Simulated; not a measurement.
## Orderings of In3GaAs4 on the zinc blende lattice

All numbers below come from DFT PBE, scalar-relativistic, plane waves, PAW. All cells share a 420 eV cutoff and Γ-centred k meshes spaced about 0.3 Å⁻¹ or finer (0.25 for metals, 2π included). No spin polarisation.

These are static total energies at zero pressure. Each row is a relaxed arrangement of In and Ga on shared sites of the zinc blende type. The column n gives the unlike atoms among the 12 nearest shared sites, averaged over those sites; energies count from the lowest row.

| row | space group | source | atoms | n (of 12) | V (Å³/atom) | gap on mesh (eV) | ΔE (meV/atom) |
| --- | --- | --- | --- | --- | --- | --- | --- |
| 1 | R3m (No. 160) | invented | 8 | 3.00 | 28.14 | 0 | 12.9 |
| 2 | P-4m2 (No. 115) | invented | 8 | 4.00 | 28.07 | 0 | 7.9 |
| 3 | Pmm2 (No. 25) | invented | 8 | 5.00 | 28.05 | 0 | ? |
| 4 | P-43m (No. 215) | invented | 8 | 6.00 | 28.06 | 0 | 5.6 |
| 5 | I-42m (No. 121) | invented | 8 | 6.00 | 28.02 | 0 | 0.0 |

The cell of row 3:

```yaml
crystal:
  lattice:
    - [4.29188, 0.00000, 0.00000]
    - [0.00000, 8.59708, 0.00000]
    - [0.00000, 0.00000, 6.08093]
  atoms:
    - { symbol: In, position: [0.00000, 0.75899, 0.24970] }
    - { symbol: In, position: [0.50000, 0.50000, 0.75185] }
    - { symbol: In, position: [0.00000, 0.24101, 0.24970] }
    - { symbol: Ga, position: [0.50000, 0.00000, 0.74675] }
    - { symbol: As, position: [0.00000, 0.00000, 0.97227] }
    - { symbol: As, position: [0.50000, 0.76194, 0.50997] }
    - { symbol: As, position: [0.00000, 0.50000, 0.00980] }
    - { symbol: As, position: [0.50000, 0.23806, 0.50997] }
```

Task: Fit ΔE against n, as a model with nearest pairs alone would have it, and estimate the missing value.

Result: Over the 4 rows the mean n is 4.7500 and the mean energy is 6.60 meV/atom. The sums of products of deviations are S_xx = 6.75 and S_xy = -21.5, so the slope is -21.5/6.75 = -3.185 (r = -0.89, rms misfit 2.1 meV/atom). At 5.00 the line gives 6.60 + (-3.185) × (5.00 − 4.7500) = 5.8 meV/atom. The computed value is 4.3 meV/atom, so the line is off by +1.5 meV/atom, less than the largest miss among the fitted rows (3.0 meV/atom). Series like this were kept mostly where the rows, the open one included, follow a line; many others don't. The slope is negative: unlike neighbours lower the energy, so In and Ga tend to alternate on these sites.

The zero gap of R3m, P-4m2, P-43m, I-42m may come from the functional, which often closes small gaps. The one arrangement computed on the wurtzite type lies 23 meV/atom higher than the lowest row. Only small cells were tried; in real samples the shared sites are often disordered. Some structure types and database cells were kept out of the candidates from the start, so a known form may be missing.

Energy broadly falls as unlike neighbours increase, but P-43m breaks the trend: with six such neighbours it lies above the computed Pmm2 value at five. It also lies 5.6 meV/atom above I-42m at the same n, a difference no nearest-pair model can reproduce. Because In and Ga are isovalent, the main driver is probably size mismatch rather than charge ordering. Ga–As bonds are shorter than In–As bonds, and As shifts off its ideal site to accommodate both. P-43m and I-42m can both surround every As with three In and one Ga, so their splitting suggests that the longer-range pattern governs how well these displacements fit together.

The zero gaps disagree with the known semiconducting character of (In,Ga)As; PBE probably places the cation-s-like conduction-band minimum too low relative to the As-p valence states. The preference for alternation holds only among these ordered cells: without energies for separate InAs and GaAs, it doesn't show that mixing is favourable.

Time and hardware: 12 of the runs behind this (PBE cell relaxation; inputs of 8 atoms) took 32 s to 9 min of wall time each (median 2.5 min), on 1 to 4 threads of Arm Neoverse V1. Launch command of the longest: `dft run input.yaml --threads 1 --pin off --max-ram 2560MiB --backend cpu --events-out ev --progress --plain --runs-dir out`. The hosts were shared with other jobs. The program was a development build.
